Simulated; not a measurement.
The calculation used DFT PBE, scalar-relativistic, plane waves, PAW. Settings: cutoff 420 eV, Γ-centred meshes spaced at most about 0.3 Å⁻¹ (2π included), Gaussian smearing. No spin polarisation in the final relaxations.

All energies are static (0 K, no zero-point motion). Both are relaxed sheets, periodic along a and b.

Two relaxed structures of HgS:

A. Layer group pm2_1n (No. 32), a = 7.666 Å, b = 4.092 Å, γ = 122.3°, thickness 2.25 Å between the outermost nuclei. Hg at height 1.39 Å has 3 S at 2.46–2.52 Å; S at height 0.00 Å has 3 Hg at 2.46–2.52 Å.

B. Layer group cm2m (No. 35), a = 4.268 Å, b = 4.269 Å, γ = 119.5°, thickness 0.01 Å between the outermost nuclei. Hg at height 0.00 Å has 3 S at 2.46–2.48 Å; S at height 0.01 Å has 3 Hg at 2.46–2.48 Å.

Question: Which form is favoured at zero pressure, and by what margin per atom?

Answer: A is lower, by 59 meV/atom. A has layer group pm2_1n (No. 32), 6.6 Å²/atom and a gap of 1.03 eV on its mesh; B has layer group cm2m (No. 35), 7.9 Å²/atom and a gap of 0.12 eV. Both come from invented guesses.

These runs have no spin–orbit coupling, which can matter for Hg. Kohn–Sham gaps at this level usually fall short of measured ones. The missing spin–orbit coupling can work the other way here. Cells relaxed within their symmetry can be saddle points. The pm2_1n cell of HgS came from shaking the cm2m one.

Cost: of two of the runs behind this (PBE cell relaxation; inputs of 2 to 4 atoms), the shorter took 4.5 min of wall time and the longer 5.3 min, on one thread of Arm Neoverse V1. Launch command: `dft run input.yaml --threads 1 --pin off --max-ram 2560MiB --backend cpu --events-out ev --progress --plain --runs-dir out`. The hosts were shared, and the program was a development build.
